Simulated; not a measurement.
**AlAs (F-43m): G0W0 quasiparticle calculation in Python**

How far does GW move the levels of AlAs (F-43m)? A script is to give a G0W0 quasiparticle calculation; the system is AlAs (F-43m).

Program: an electronic-structure code, driven from Python. Level of theory: G0W0 on DFT LDA, plane waves, PAW. These are calculated values, not measurements.

## (1) The structure

It takes space group F-43m (No. 216, cubic). Conventional cell: a = 5.661 Å, b = 5.661 Å, c = 5.661 Å, α = 90.00°, β = 90.00°, γ = 90.00°. Al (site symmetry -43m) has 4 As at 2.45 Å as nearest neighbours. As (site symmetry -43m) has 4 Al at 2.45 Å as nearest neighbours.

The script reads alas.cif:

```cif
data_AlAs
_cell_length_a 4.002790
_cell_length_b 4.002790
_cell_length_c 4.002790
_cell_angle_alpha 60.00000
_cell_angle_beta 60.00000
_cell_angle_gamma 60.00000
_symmetry_space_group_name_H-M 'P 1'
_symmetry_Int_Tables_number 1
loop_
_symmetry_equiv_pos_as_xyz
'x, y, z'
loop_
_atom_site_label
_atom_site_type_symbol
_atom_site_fract_x
_atom_site_fract_y
_atom_site_fract_z
Al1 Al    0.000000    0.000000    0.000000
As2 As    0.250000    0.250000    0.250000
```

## (2) Script

alas_gw.py

```python
# -*- coding: utf-8 -*-
'''One-shot GW for AlAs.'''

import warnings

import dft as az
from ase.io import read


def main():
    warnings.simplefilter('ignore', az.DeckWarning)

    atoms = read('alas.cif')
    alas = az.Crystal.from_ase(atoms)

    calculation = alas.calculation()
    calculation = calculation.pseudopotentials('paw')
    calculation = calculation.functional(az.Functional.LDA).kpoints(4)
    calculation = calculation.occupations('fixed')
    calculation = calculation.gw(empty_bands=80, screening_cutoff=150, quasiparticle_bands=('v3', 'c1'))
    events = []
    outcome = calculation.session().plan().execute(on_event=events.append, runs_dir='gw_run')
    gw = next(e['data'] for e in events if e['event'] == 'gw_qp')
    top = gw['frontier_bands']['highest_filled_band']
    for qp in gw['qp']:
        if qp['ik'] == 0:
            print('band', qp['band'], 'shift', round(qp['e_qp_ev'] - qp['eps_ks_ev'], 3), 'eV, Z =', round(qp['z'], 3))
    for key, label in (('eps_ks_ev', 'Kohn-Sham'), ('e_qp_ev', 'G0W0')):
        filled = max(qp[key] for qp in gw['qp'] if qp['band'] <= top)
        empty = min(qp[key] for qp in gw['qp'] if qp['band'] > top)
        print(f'{label} gap on the mesh: {empty - filled:.3f} eV')
    print('static dielectric eigenvalues (RPA, this mesh):', [round(e, 3) for e in gw['screening'][0]['eps_tensor_eigenvalues']])


if __name__ == '__main__':
    main()
```

## (3) Running it

On the command line:

```bash
> python alas_gw.py
```

**Question.** What results will this script give? Wanted: free energy of the DFT start; gap on the mesh; quasiparticle gap.

**Answer**, as computed:

| quantity | value |
| --- | --- |
| free energy of the DFT start | -5287.3650 eV (-2643.6825 eV/atom) |
| gap on the mesh (DFT) | 1.31 eV |
| quasiparticle gap | 1.864 eV |

Against the measured gap of AlAs, 2.229 eV (an exciton energy, a little under the gap; 4 K; a printed reference work, data compilation), the calculated 1.86 eV is off by -16.4 %. 3 values of this kind are on record (2.229 to 3.13 eV); this one was drawn at random among those near their median, those with a stated uncertainty first. That is the quasiparticle gap on this mesh. On the mesh the gap is 1.31 eV; the true edges may lie between its points. Reading the output:
- The k-point mesh is coarse, and energy and stress weren't tested for convergence.
- Mesh, empty bands and screening cutoff are small, so the quasiparticle gap isn't converged, and it is read on the mesh points alone.

**Sources of the measured values.**

A printed reference work, data compilation reports, for a bulk crystal of AlAs at 4 K: band gap 2.229 ± 0.001 eV (an exciton energy, a little under the gap).

Cost: of two timed runs behind this (inputs of 2 atoms), the shorter took 22 s of wall time and the longer 23 s, on one thread of Arm Neoverse V2. The hosts were shared, and the program was a development build.
